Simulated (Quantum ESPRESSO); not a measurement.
Runs of Quantum ESPRESSO 7.5 on VF2. Symmetry: P-3m1, No. 164, trigonal system. The conventional cell has a = 3.022 Å, b = 3.022 Å, c = 4.875 Å, α = 90.00°, β = 90.00°, γ = 120.00°. V (site symmetry -3m) has 6 F at 2.13 Å as nearest neighbours. Around F (site symmetry 3m) lie 3 V at 2.13 Å. The cell comes from a database or a generator and needn't be the stable form of this composition.

| spin | U | fixed moment (μB) | magnetic state asked for | moments locked | gap on the mesh (eV) | moment (μB) | largest force (eV/Å) |
| --- | --- | --- | --- | --- | --- | --- | --- |
| collinear, ferromagnetic start | V d U = 4 eV | - | free | none | (a) | 3.00 | 0.93 |
| collinear, ferromagnetic start | V d U = 3 eV | - | free | none | 2.16 | 3.00 | 0.98 |
| collinear, ferromagnetic start | V d U = 5 eV | - | free | none | 3.04 | 3.00 | (b) |
| collinear, ferromagnetic start | V d U = 6 eV | - | free | none | 3.47 | 3.00 | 0.82 |
| collinear, ferromagnetic start | V d U = 3 eV | 3.0 | fm | total | - | 3.00 | 0.98 |
| collinear, zero start | V d U = 3 eV | 0.0 | nm_spin | total | - | 0.00 | 0.92 |
| collinear, ferromagnetic start | V d U = 1 eV | - | free | none | 1.24 | 3.00 | (c) |

Alike in all rows: task single point; level PBE+U; potentials or basis JTH 2.0 PBE; cell as given; k mesh 4 × 4 × 2; cutoff (eV) 490; smearing gaussian 0.05 eV; the mesh is coarse, so values aren't converged.

Q: Estimate the missing entries.

A: (a) 2.60; (b) 0.88; (c) 1.06.

Caveats: all runs use coarse meshes; the total moment is fixed, so each spin has its own Fermi level (some runs); forces of over 1 eV/Å show positions far from the minimum, so gaps and moduli don't describe the material at rest (some runs).

A k mesh can miss the band edges.

A gap of «none» marks a metal or a gap under the smearing width.

Cost: 7 timed runs behind this (PBE+U single point; inputs of 3 atoms) needed 19 to 36 s of wall time each (median 22 s), on one thread of Intel Xeon Platinum 8259CL (Skylake/Cascade Lake). The hosts were shared with other jobs.
